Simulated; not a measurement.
# SnGeTe2: short molecular dynamics of a 4-atom cell

Aim: follow the atoms of SnGeTe2 (ordering on rocksalt) in time, from their lattice sites. Runs: PBE, 40 steps of 3 fs at constant energy, with velocities drawn for 200 K; r2SCAN, 20 steps of 1 fs under a Nosé-Hoover thermostat at 100 K. The cell is a 1×1×1 supercell of the structure relaxed with r2SCAN.

All numbers below are computed with an electronic-structure code (DFT, plane waves, PAW, no spin polarisation).

## 1. The starting structure

The cell holds 4 atoms (GeSnTe2): a = 7.579 Å, b = 7.579 Å, c = 7.579 Å, α = 33.45°, β = 33.45°, γ = 33.45°.

Coordinates:

```
Ge Sn Te
1.0
     2.18097    1.25918    7.14793
    -2.18097    1.25918    7.14793
     0.00000   -2.51836    7.14793
Ge Sn Te
1 1 2
Direct
  0.00000 0.00000 0.00000
  0.50000 0.50000 0.50000
  0.25579 0.25579 0.25579
  0.74421 0.74421 0.74421
```

## 2. Run 1: PBE

File input.yaml:

```yaml
crystal:
  lattice:
    - [2.1809661044, 1.2591813675, 7.147925825]
    - [-2.1809661044, 1.2591813675, 7.147925825]
    - [0.0, -2.5183627349, 7.147925825]
  atoms:
    - { symbol: Ge, position: [1.0, 0.0, 0.0] }
    - { symbol: Sn, position: [0.5, 0.5, 0.5] }
    - { symbol: Te, position: [0.2557924941, 0.2557924941, 0.2557924941] }
    - { symbol: Te, position: [0.7442075059, 0.7442075059, 0.7442075059] }
kpoints:
  mp_grid: { grid: [4, 4, 4] }
hamiltonian:
  xc: pbe
scf:
  occupations: { method: fermi_dirac, width: 0.02 }
md:
  ensemble: nve
  temperature: 200
  timestep: 3.0
  n_steps: 40
  initial_velocities: maxwell_boltzmann
  seed: 9816
```

Launch:

```bash
$ dft run input.yaml --threads 4 --pin off --max-ram 3686MiB --backend cpu --events-out ev --progress --plain --runs-dir out
```

Log (excerpt; [...] marks lines left out):

```text
Warning: md: disabling space-group detection — thermal motion breaks the input geometry's symmetry, so no spatial operation reduces the k-mesh or symmetrises the density; time reversal is kept, so that k and −k are solved as one point where they differ and the mesh holds both, and exact [...]
Warning: RAYON_NUM_THREADS=4 ignored (pool sized by the plan → 4); use --threads N
[...]
Pseudopotentials: kind: paw
Pseudopotential: Ge, paw, valence charge 14, recommended cutoff 420 eV (normal), Ge.paw
Pseudopotential: Sn, paw, valence charge 14, recommended cutoff 420 eV (normal), Sn.paw
Pseudopotential: Te, paw, valence charge 16, recommended cutoff 420 eV (normal), Te.paw
Functional definition: PBE
[...]
Crystal: 4 atoms, lattice volume = 117.779 Å³
Basis set: ecut = 420 eV, 2297 PW (Γ), FFT grids on a1−a3, a2−a3, a3, exchange–correlation on 60×60×108 points (8 copies of the dense FFT grid, shifted against one another)
Bands: 36, of which v1, the nominal top of the filled ones, is band 30 counted from 1 (29 counted from 0)
Symmetry: 1 space group operations
k-points: 36 of 64 (time reversal used)
[...]
SCF iter   1: F=—  HF=-24279.795488 eV  |F-HF|=—  |Δ(HF+E_count)|=         —  Δρ=1.36e-3  dr2=3.56e-3  ethr=1.77e-3  ⟨swp⟩=8.1  Hψ=5613  notcnv=0
[...]
md step     0: t =     0.00 fs  T =   200.0 K  F+E_penalty+E_count = -24279.79306717 eV  E_kin = 0.077556 eV  conserved = -24279.71551117 eV  (8 SCF iters)
[...]
md step     1: t =     3.00 fs  T =   201.0 K  F+E_penalty+E_count = -24279.79344272 eV  E_kin = 0.077931 eV  conserved = -24279.71551203 eV  (6 SCF iters)
[...]
SCF iter   6: F=-24279.793435 eV  HF=-24279.793435 eV  |F-HF|=4.84e-10  |Δ(HF+E_count)|=   3.38e-9  Δρ=7.17e-7  dr2=5.82e-10  ethr=6.67e-12  ⟨swp⟩=4.8  Hψ=4399  notcnv=0
[...]
```

## 3. The output, continued: nve at 200 K

The log, continued (excerpt; [...] marks lines left out):

```text
md step     2: t =     6.00 fs  T =   200.9 K  F+E_penalty+E_count = -24279.79343472 eV  E_kin = 0.077922 eV  conserved = -24279.71551253 eV  (6 SCF iters)
[...]
md step    11: t =    33.00 fs  T =   159.5 K  F+E_penalty+E_count = -24279.77734549 eV  E_kin = 0.061846 eV  conserved = -24279.71549981 eV  (3 SCF iters)
[...]
md step    20: t =    60.00 fs  T =    90.2 K  F+E_penalty+E_count = -24279.75045415 eV  E_kin = 0.034984 eV  conserved = -24279.71546975 eV  (5 SCF iters)
[...]
md step    29: t =    87.00 fs  T =    86.6 K  F+E_penalty+E_count = -24279.74903536 eV  E_kin = 0.033572 eV  conserved = -24279.71546307 eV  (2 SCF iters)
[...]
md step    38: t =   114.00 fs  T =   170.0 K  F+E_penalty+E_count = -24279.78140847 eV  E_kin = 0.065904 eV  conserved = -24279.71550491 eV  (2 SCF iters)
md step    39: t =   117.00 fs  T =   180.5 K  F+E_penalty+E_count = -24279.78549805 eV  E_kin = 0.069987 eV  conserved = -24279.71551100 eV  (2 SCF iters)
[...]
md step    40: t =   120.00 fs  T =   190.5 K  F+E_penalty+E_count = -24279.78937405 eV  E_kin = 0.073857 eV  conserved = -24279.71551694 eV  (6 SCF iters)
NSCF: frozen V_eff on 36 k-points
[...]
SCF converged after 6 iterations
Free energy (F): -24279.789374 eV
[...]
E sigma→0 (E₀):  -24279.789373 eV
Entropy (-TS):   -0.000001 eV (-0.000 meV/atom)
Fermi energy:    9.411851 eV
[...]
--- Forces (eV/Å), atoms counted from 1 ---
  atom   1  Ge    -0.09654163    -0.05791785    -0.01031111
  atom   2  Sn     0.17223492    -0.04944777     0.00598033
  atom   3  Te    -0.32155234     0.11479346    -0.30073485
  atom   4  Te     0.24585720    -0.00742783     0.30506683
[...]
--- Band table (eV; the first three rows and the last of 36) ---
[...]
--- MD trajectory: 40 steps, t = 0.0 → 120.0 fs ---
  final state: T = 190.5 K   F+E_penalty+E_count = -24279.78937405 eV   E_kin = 0.073857 eV
  conserved energy: peak-to-peak 5.682e-5 eV (1.420e-5 eV/atom) over 120.0 fs
```

Run time: 2.3 min. Hardware: 4 threads of Intel Xeon at 2.50GHz (Skylake/Cascade Lake), shared host; peak memory 0.58 GiB.

## 4. The trajectory

The trajectory, every 3 steps (energies from step 0); msd is the mean square displacement from the start, the centre of mass held:

| time (fs) | T (K) | potential energy change (meV/atom) | total energy change (meV/atom) | msd Te (Å²) | msd Sn (Å²) | msd Ge (Å²) |
| --- | --- | --- | --- | --- | --- | --- |
| 0.0 | 200 | 0.0 | 0.00 | 0.000 | 0.000 | 0.000 |
| 9.0 | 200 | 0.0 | 0.00 | 0.000 | 0.000 | 0.000 |
| 18.0 | 191 | 0.9 | 0.00 | 0.002 | 0.000 | 0.000 |
| 27.0 | 174 | 2.5 | 0.00 | 0.003 | 0.001 | 0.001 |
| 36.0 | 152 | 4.7 | 0.00 | 0.006 | 0.002 | 0.001 |
| 45.0 | 127 | 7.1 | 0.01 | 0.009 | 0.003 | 0.002 |
| 54.0 | 103 | 9.4 | 0.01 | 0.011 | 0.004 | 0.003 |
| 63.0 | 85 | 11.2 | 0.01 | 0.014 | 0.006 | 0.004 |
| 72.0 | 76 | 12.0 | 0.01 | 0.016 | 0.007 | 0.005 |
| 81.0 | 78 | 11.8 | 0.01 | 0.017 | 0.009 | 0.007 |
| 90.0 | 93 | 10.4 | 0.01 | 0.018 | 0.011 | 0.009 |
| 99.0 | 117 | 8.0 | 0.01 | 0.018 | 0.013 | 0.012 |
| 108.0 | 148 | 5.0 | 0.00 | 0.018 | 0.015 | 0.015 |
| 117.0 | 180 | 1.9 | 0.00 | 0.018 | 0.017 | 0.020 |
| 120.0 | 190 | 0.9 | 0.00 | 0.018 | 0.018 | 0.022 |

time (fs), T (K) and a bar:
```
      0.0        200 ##############################
      6.0        201 ##############################
      9.0        200 ##############################
     15.0        195 #############################
     21.0        186 ##########################
     27.0        174 ########################
     30.0        167 ######################
     36.0        152 ##################
     42.0        135 ##############
     48.0        118 ##########
     51.0        110 ########
     57.0         96 #####
     63.0         85 ##
     69.0         78 
     72.0         76 
     78.0         76 
     84.0         82 #
     90.0         93 ####
     93.0        100 ######
     99.0        117 ##########
    105.0        137 ###############
    111.0        159 ####################
    114.0        170 #######################
    120.0        190 ###########################
```

## 5. Snapshots as a file

Positions (Å) and forces (eV/Å):

```xyz
4
Lattice="2.181 1.259 7.148 -2.181 1.259 7.148 0.000 -2.518 7.148" Properties=species:S:1:pos:R:3:forces:R:3 pbc="T T T" time_fs=15.0 T=195 dE=0.0020
Ge    2.188    1.269    7.154   -0.043    0.033    0.014
Sn   -0.014    0.011   10.726    0.026    0.017    0.016
Te    0.028   -0.013    5.502   -0.104   -0.002   -0.064
Te   -0.019   -0.003   15.934    0.121   -0.048    0.034
4
Lattice="2.181 1.259 7.148 -2.181 1.259 7.148 0.000 -2.518 7.148" Properties=species:S:1:pos:R:3:forces:R:3 pbc="T T T" time_fs=30.0 T=167 dE=0.0128
Ge    2.193    1.280    7.160   -0.090    0.055    0.022
Sn   -0.028    0.022   10.731    0.053    0.030    0.027
Te    0.055   -0.025    5.518   -0.203    0.001   -0.190
Te   -0.036   -0.007   15.910    0.240   -0.087    0.141
4
Lattice="2.181 1.259 7.148 -2.181 1.259 7.148 0.000 -2.518 7.148" Properties=species:S:1:pos:R:3:forces:R:3 pbc="T T T" time_fs=45.0 T=127 dE=0.0285
Ge    2.195    1.293    7.166   -0.139    0.066    0.026
Sn   -0.040    0.033   10.736    0.080    0.040    0.034
Te    0.078   -0.038    5.531   -0.287    0.008   -0.299
Te   -0.048   -0.012   15.889    0.346   -0.115    0.239
4
Lattice="2.181 1.259 7.148 -2.181 1.259 7.148 0.000 -2.518 7.148" Properties=species:S:1:pos:R:3:forces:R:3 pbc="T T T" time_fs=60.0 T=90 dE=0.0426
Ge    2.194    1.308    7.174   -0.184    0.065    0.027
Sn   -0.052    0.045   10.742    0.105    0.045    0.037
Te    0.096   -0.051    5.539   -0.349    0.020   -0.381
Te   -0.055   -0.019   15.871    0.428   -0.130    0.316
4
Lattice="2.181 1.259 7.148 -2.181 1.259 7.148 0.000 -2.518 7.148" Properties=species:S:1:pos:R:3:forces:R:3 pbc="T T T" time_fs=75.0 T=76 dE=0.0483
Ge    2.187    1.325    7.182   -0.216    0.054    0.028
Sn   -0.061    0.059   10.749    0.127    0.042    0.038
Te    0.108   -0.063    5.541   -0.382    0.036   -0.427
Te   -0.055   -0.029   15.859    0.471   -0.132    0.361
4
Lattice="2.181 1.259 7.148 -2.181 1.259 7.148 0.000 -2.518 7.148" Properties=species:S:1:pos:R:3:forces:R:3 pbc="T T T" time_fs=90.0 T=93 dE=0.0417
Ge    2.173    1.343    7.191   -0.221    0.031    0.027
Sn   -0.068    0.072   10.756    0.145    0.027    0.033
Te    0.114   -0.075    5.535   -0.386    0.057   -0.430
Te   -0.047   -0.040   15.853    0.461   -0.115    0.370
4
Lattice="2.181 1.259 7.148 -2.181 1.259 7.148 0.000 -2.518 7.148" Properties=species:S:1:pos:R:3:forces:R:3 pbc="T T T" time_fs=105.0 T=137 dE=0.0243
Ge    2.153    1.362    7.201   -0.184   -0.006    0.017
Sn   -0.072    0.087   10.764    0.161   -0.002    0.023
Te    0.114   -0.085    5.522   -0.364    0.084   -0.388
Te   -0.031   -0.054   15.853    0.387   -0.075    0.347
4
Lattice="2.181 1.259 7.148 -2.181 1.259 7.148 0.000 -2.518 7.148" Properties=species:S:1:pos:R:3:forces:R:3 pbc="T T T" time_fs=120.0 T=190 dE=0.0037
Ge    2.128    1.381    7.211   -0.097   -0.058   -0.010
Sn   -0.074    0.101   10.772    0.172   -0.049    0.006
Te    0.107   -0.094    5.502   -0.322    0.115   -0.301
Te   -0.008   -0.069   15.859    0.246   -0.007    0.305
```

## 6. Run 2: r2SCAN

input.yaml, as its differences from that of step 2:

```diff
@@ -13,3 +13,3 @@
 hamiltonian:
-  xc: pbe
+  xc: r2scan
 scf:
@@ -17,7 +17,7 @@
 md:
-  ensemble: nve
-  temperature: 200
-  timestep: 3.0
-  n_steps: 40
+  ensemble: nvt_nose_hoover
+  temperature: 100
+  timestep: 1.0
+  n_steps: 20
   initial_velocities: maxwell_boltzmann
-  seed: 9816
+  seed: 3344
```

Launch:

```bash
$ dft run input.yaml --threads 4 --pin off --max-ram 3686MiB --backend cpu --events-out ev --progress --plain --runs-dir out
```

Log (excerpt; [...] marks lines left out):

```text
Warning: md: disabling space-group detection — thermal motion breaks the input geometry's symmetry, so no spatial operation reduces the k-mesh or symmetrises the density; time reversal is kept, so that k and −k are solved as one point where they differ and the mesh holds both, and exact [...]
Warning: RAYON_NUM_THREADS=4 ignored (pool sized by the plan → 4); use --threads N
[...]
[... 1 set-up line as earlier in the session ...]
Pseudopotential: Ge, paw, valence charge 14, recommended cutoff 500 eV (meta_gga), Ge.paw
Pseudopotential: Sn, paw, valence charge 14, recommended cutoff 500 eV (meta_gga), Sn.paw
Pseudopotential: Te, paw, valence charge 16, recommended cutoff 500 eV (meta_gga), Te.paw
Functional definition: r2SCAN
[...]
Crystal: 4 atoms, lattice volume = 117.779 Å³
Basis set: ecut = 500 eV, 2961 PW (Γ), FFT grids on a1−a3, a2−a3, a3, exchange–correlation on 128×128×240 points (64 copies of the dense FFT grid, shifted against one another)
Bands: 36, of which v1, the nominal top of the filled ones, is band 30 counted from 1 (29 counted from 0)
[... 1 set-up line as earlier in the session ...]
k-points: 36 of 64 (time reversal used)
[...]
SCF iter   1: F=—  HF=-24331.636520 eV  |F-HF|=—  |Δ(HF+E_count)|=         —  Δρ=3.77e-3  dr2=1.43e-2  dr2_τ=1.22e-3  ethr=1.77e-3  ⟨swp⟩=8.4  Hψ=5709  notcnv=0
[...]
md step     0: t =     0.00 fs  T =   100.0 K  F+E_penalty+E_count = -24331.65395968 eV  E_kin = 0.038778 eV  conserved = -24331.61518168 eV  (9 SCF iters)
[...]
md step     4: t =     4.00 fs  T =   100.0 K  F+E_penalty+E_count = -24331.65396018 eV  E_kin = 0.038778 eV  conserved = -24331.61518172 eV  (6 SCF iters)
[...]
md step     5: t =     5.00 fs  T =   100.0 K  F+E_penalty+E_count = -24331.65394678 eV  E_kin = 0.038765 eV  conserved = -24331.61518172 eV  (2 SCF iters)
SCF iter   1: F=—  HF=-24331.653928 eV  |F-HF|=—  |Δ(HF+E_count)|=         —  Δρ=5.48e-7  dr2=7.68e-10  dr2_τ=7.77e-11  ethr=6.67e-11  ⟨swp⟩=1.5  Hψ=1916  notcnv=0  defer=47
```

## 7. More of the same log: nvt_nose_hoover at 100 K

The log, continued (excerpt; [...] marks lines left out):

```text
SCF iter   2: F=-24331.653928 eV  HF=-24331.653928 eV  |F-HF|=2.91e-11  |Δ(HF+E_count)|=  9.46e-11  Δρ=2.50e-7  dr2=8.43e-11  dr2_τ=6.40e-13  ethr=1.28e-12  ⟨swp⟩=4.0  Hψ=3959  notcnv=0
[...]
md step     6: t =     6.00 fs  T =    99.9 K  F+E_penalty+E_count = -24331.65392817 eV  E_kin = 0.038746 eV  conserved = -24331.61518172 eV  (2 SCF iters)
[...]
md step     9: t =     9.00 fs  T =    99.7 K  F+E_penalty+E_count = -24331.65384301 eV  E_kin = 0.038661 eV  conserved = -24331.61518166 eV  (2 SCF iters)
[...]
md step    12: t =    12.00 fs  T =    99.4 K  F+E_penalty+E_count = -24331.65371907 eV  E_kin = 0.038538 eV  conserved = -24331.61518165 eV  (2 SCF iters)
[...]
md step    15: t =    15.00 fs  T =    99.0 K  F+E_penalty+E_count = -24331.65356526 eV  E_kin = 0.038385 eV  conserved = -24331.61518156 eV  (2 SCF iters)
[...]
md step    20: t =    20.00 fs  T =    98.2 K  F+E_penalty+E_count = -24331.65327459 eV  E_kin = 0.038097 eV  conserved = -24331.61518139 eV  (6 SCF iters)
[...]
SCF iter   2: F=-24331.653275 eV  HF=-24331.653275 eV  |F-HF|=4.37e-11  |Δ(HF+E_count)|=  2.18e-11  Δρ=3.21e-7  dr2=1.11e-10  dr2_τ=2.52e-12  ethr=1.00e-12  ⟨swp⟩=3.9  Hψ=3277  notcnv=0
[...]
SCF converged after 2 iterations
Free energy (F): -24331.653275 eV
[...]
E sigma→0 (E₀):  -24331.653260 eV
Entropy (-TS):   -0.000029 eV (-0.007 meV/atom)
Fermi energy:    9.478832 eV
[...]
--- Forces (eV/Å), atoms counted from 1 ---
  atom   1  Ge     0.09522385    -0.02823571     0.02621719
  atom   2  Sn    -0.01954438    -0.06620128    -0.07198964
  atom   3  Te    -0.06781823    -0.02562465     0.03058326
  atom   4  Te    -0.00786496     0.12005895     0.01518716
[...]
--- MD trajectory: 20 steps, t = 0.0 → 20.0 fs ---
  final state: T = 98.2 K   F+E_penalty+E_count = -24331.65327459 eV   E_kin = 0.038097 eV
  conserved energy: peak-to-peak 3.282e-7 eV (8.205e-8 eV/atom) over 20.0 fs
```

Run time: 2.9 min. Hardware: 4 threads of Intel Xeon at 2.50GHz (Skylake/Cascade Lake), shared host; peak memory 0.82 GiB.

## 8. What the atoms did

One step in 2; energies are changes from step 0; msd is the mean square displacement from the start, the centre of mass held:

```
time (fs)  T (K)  potential energy change (meV/atom)  conserved energy change (meV/atom)  msd Ge (Å²)  msd Sn (Å²)  msd Te (Å²)
      0.0    100                                 0.0                                0.00        0.000        0.000        0.000
      2.0    100                                 0.0                                0.00        0.000        0.000        0.000
      4.0    100                                 0.0                                0.00        0.000        0.000        0.000
      6.0    100                                 0.0                                0.00        0.000        0.000        0.000
      8.0    100                                 0.0                                0.00        0.000        0.000        0.000
     10.0    100                                 0.0                                0.00        0.000        0.000        0.000
     12.0     99                                 0.1                                0.00        0.000        0.000        0.000
     14.0     99                                 0.1                                0.00        0.000        0.000        0.000
     16.0     99                                 0.1                                0.00        0.001        0.001        0.000
     18.0     99                                 0.1                                0.00        0.001        0.001        0.000
     20.0     98                                 0.2                                0.00        0.001        0.001        0.000
```

time (fs), T (K) and a bar:
```
      0.0        100 ##############################
      1.0        100 ##############################
      2.0        100 ##############################
      3.0        100 ##############################
      4.0        100 ##############################
      5.0        100 #############################
      6.0        100 ############################
      7.0        100 ###########################
      8.0        100 ##########################
      9.0        100 ########################
     10.0        100 #######################
     11.0         99 #####################
     12.0         99 ###################
     13.0         99 #################
     14.0         99 ###############
     15.0         99 ############
     16.0         99 ##########
     17.0         99 ########
     18.0         99 #####
     19.0         98 ###
     20.0         98
```

## 9. Snapshots as a file

Positions (Å) and forces (eV/Å):

```xyz
4
Lattice="2.181 1.259 7.148 -2.181 1.259 7.148 0.000 -2.518 7.148" Properties=species:S:1:pos:R:3:forces:R:3 pbc="T T T" time_fs=2.0 T=100 dE=0.0000
Ge    2.180    1.257    7.147    0.010   -0.003    0.002
Sn    0.003    0.000   10.722   -0.002   -0.007   -0.008
Te   -0.001    0.002    5.486   -0.007   -0.003    0.032
Te   -0.002   -0.001   15.959   -0.001    0.012   -0.027
4
Lattice="2.181 1.259 7.148 -2.181 1.259 7.148 0.000 -2.518 7.148" Properties=species:S:1:pos:R:3:forces:R:3 pbc="T T T" time_fs=5.0 T=100 dE=0.0000
Ge    2.179    1.253    7.144    0.024   -0.007    0.006
Sn    0.007    0.000   10.722   -0.006   -0.017   -0.019
Te   -0.001    0.006    5.487   -0.017   -0.007    0.033
Te   -0.005   -0.002   15.959   -0.002    0.031   -0.020
4
Lattice="2.181 1.259 7.148 -2.181 1.259 7.148 0.000 -2.518 7.148" Properties=species:S:1:pos:R:3:forces:R:3 pbc="T T T" time_fs=8.0 T=100 dE=0.0001
Ge    2.178    1.249    7.142    0.038   -0.012    0.010
Sn    0.012    0.000   10.722   -0.009   -0.027   -0.030
Te   -0.002    0.009    5.488   -0.027   -0.011    0.033
Te   -0.007   -0.003   15.959   -0.003    0.049   -0.013
4
Lattice="2.181 1.259 7.148 -2.181 1.259 7.148 0.000 -2.518 7.148" Properties=species:S:1:pos:R:3:forces:R:3 pbc="T T T" time_fs=10.0 T=100 dE=0.0002
Ge    2.177    1.246    7.141    0.048   -0.014    0.013
Sn    0.015    0.000   10.722   -0.011   -0.034   -0.037
Te   -0.003    0.011    5.489   -0.034   -0.013    0.033
Te   -0.009   -0.004   15.959   -0.003    0.061   -0.008
4
Lattice="2.181 1.259 7.148 -2.181 1.259 7.148 0.000 -2.518 7.148" Properties=species:S:1:pos:R:3:forces:R:3 pbc="T T T" time_fs=12.0 T=99 dE=0.0002
Ge    2.177    1.244    7.139    0.057   -0.017    0.015
Sn    0.018    0.000   10.722   -0.013   -0.040   -0.045
Te   -0.003    0.014    5.490   -0.040   -0.016    0.033
Te   -0.011   -0.005   15.958   -0.004    0.073   -0.004
4
Lattice="2.181 1.259 7.148 -2.181 1.259 7.148 0.000 -2.518 7.148" Properties=species:S:1:pos:R:3:forces:R:3 pbc="T T T" time_fs=15.0 T=99 dE=0.0004
Ge    2.176    1.240    7.137    0.072   -0.021    0.019
Sn    0.022    0.000   10.723   -0.015   -0.050   -0.055
Te   -0.004    0.017    5.491   -0.051   -0.020    0.032
Te   -0.014   -0.006   15.958   -0.005    0.091    0.004
4
Lattice="2.181 1.259 7.148 -2.181 1.259 7.148 0.000 -2.518 7.148" Properties=species:S:1:pos:R:3:forces:R:3 pbc="T T T" time_fs=18.0 T=99 dE=0.0006
Ge    2.175    1.236    7.135    0.086   -0.026    0.024
Sn    0.027    0.000   10.723   -0.018   -0.060   -0.065
Te   -0.005    0.020    5.492   -0.061   -0.023    0.031
Te   -0.016   -0.007   15.958   -0.007    0.109    0.011
4
Lattice="2.181 1.259 7.148 -2.181 1.259 7.148 0.000 -2.518 7.148" Properties=species:S:1:pos:R:3:forces:R:3 pbc="T T T" time_fs=20.0 T=98 dE=0.0007
Ge    2.174    1.234    7.134    0.095   -0.028    0.026
Sn    0.030    0.000   10.723   -0.020   -0.066   -0.072
Te   -0.006    0.023    5.493   -0.068   -0.026    0.031
Te   -0.018   -0.008   15.958   -0.008    0.120    0.015
```

## 10. Summary of results

| quantity | value |
| --- | --- |
| run 1: length | 40 steps of 3 fs |
| run 1: temperature, first and last step | 200 and 190 K |
| run 1: temperature, second half | mean 111 K, from 76 to 190 K |
| run 1: potential energy, second half | +9 meV/atom from this run's first step |
| run 1: largest change of the total energy | 0.01 meV/atom |
| run 1: mean square displacement, second half | Te 0.017, Sn 0.011, Ge 0.010 Å² |
| run 2: length | 20 steps of 1 fs |
| run 2: temperature, first and last step | 100 and 98 K |
| run 2: temperature, second half | mean 99 K, from 98 to 100 K |
| run 2: potential energy, second half | +0 meV/atom from this run's first step |
| run 2: largest change of the conserved energy | 0.00 meV/atom |
| run 2: mean square displacement, second half | Ge 0.001, Sn 0.001, Te 0.000 Å² |

**Reading.** Run 1: The temperature starts at 200 K and averages 111 K in the second half, where it ranges from 76 to 190 K; a mean near half the start is what vibrations about a minimum give, since they share energy equally between motion and strain. The total energy strays from its start by at most 0.01 meV/atom, under 0.1 % of the mean kinetic energy, which is good for a step of 3 fs. No atom gets farther than 0.15 Å from its start, with the drift of the whole removed, against a typical distance of 3.0 Å between sites at the start. Run 2: Against a set 100 K the second half averages 99 K with a spread of 0 K (in equilibrium 4 atoms would scatter by about 47 K, over a far longer run). The conserved energy strays from its start by at most 0.00 meV/atom, under 0.1 % of the mean kinetic energy, so a step of 1 fs is short enough over this time. The farthest move is 0.03 Å, against a mean nearest distance of 3.0 Å at the start: no atom has changed site so far. 120 fs on 4 atoms is far too short and small for converged averages.
